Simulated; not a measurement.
Level of theory: DFT PBE, scalar-relativistic, plane waves, PAW. Settings: cutoff 420 eV, Γ-centred meshes spaced at most about 0.3 Å⁻¹, and about 0.25 Å⁻¹ or finer for metals (2π included), Gaussian smearing. No spin polarisation.

Temperature and zero-point effects are left out.

Two relaxed structures of Al₃V₂N₅:

A.

```
CELL_PARAMETERS angstrom
2.80229 0.00000 0.00000
-1.40114 2.42685 0.00000
0.00000 0.00000 12.96546
ATOMIC_POSITIONS crystal
Al 0.66667 0.33333 0.90051
Al 0.66667 0.33333 0.09949
Al 0.66667 0.33333 0.50000
V 0.66667 0.33333 0.29946
V 0.66667 0.33333 0.70054
N 0.33333 0.66667 0.00000
N 0.33333 0.66667 0.19819
N 0.33333 0.66667 0.40104
N 0.33333 0.66667 0.59896
N 0.33333 0.66667 0.80181
```

B.

```
CELL_PARAMETERS angstrom
1.45400 0.83947 11.76160
-1.45400 0.83947 11.76160
0.00000 -1.67893 11.76160
ATOMIC_POSITIONS crystal
Al 0.00000 0.00000 0.00000
Al 0.60004 0.60004 0.60004
Al 0.39996 0.39996 0.39996
V 0.19636 0.19636 0.19636
V 0.80364 0.80364 0.80364
N 0.30012 0.30012 0.30012
N 0.90115 0.90115 0.90115
N 0.50000 0.50000 0.50000
N 0.09885 0.09885 0.09885
N 0.69988 0.69988 0.69988
```

**Question.** Which is lower in energy, and by how much?

**Answer.** B is lower, by 0.30 eV/atom. A has Al and V ordered on tungsten carbide sites, space group P-6m2 (No. 187), 8.8 Å³/atom and no gap on its mesh; B has Al and V ordered on rock salt sites, space group R-3m (No. 166), 8.6 Å³/atom and no gap. Counting N atoms around Al and V (those within 1.25 times the shortest such distance or 1.15 times the sum of covalent radii), A and B both have Al 6, V 6. Both come from invented guesses.

Cells relaxed within their symmetry can be saddle points.
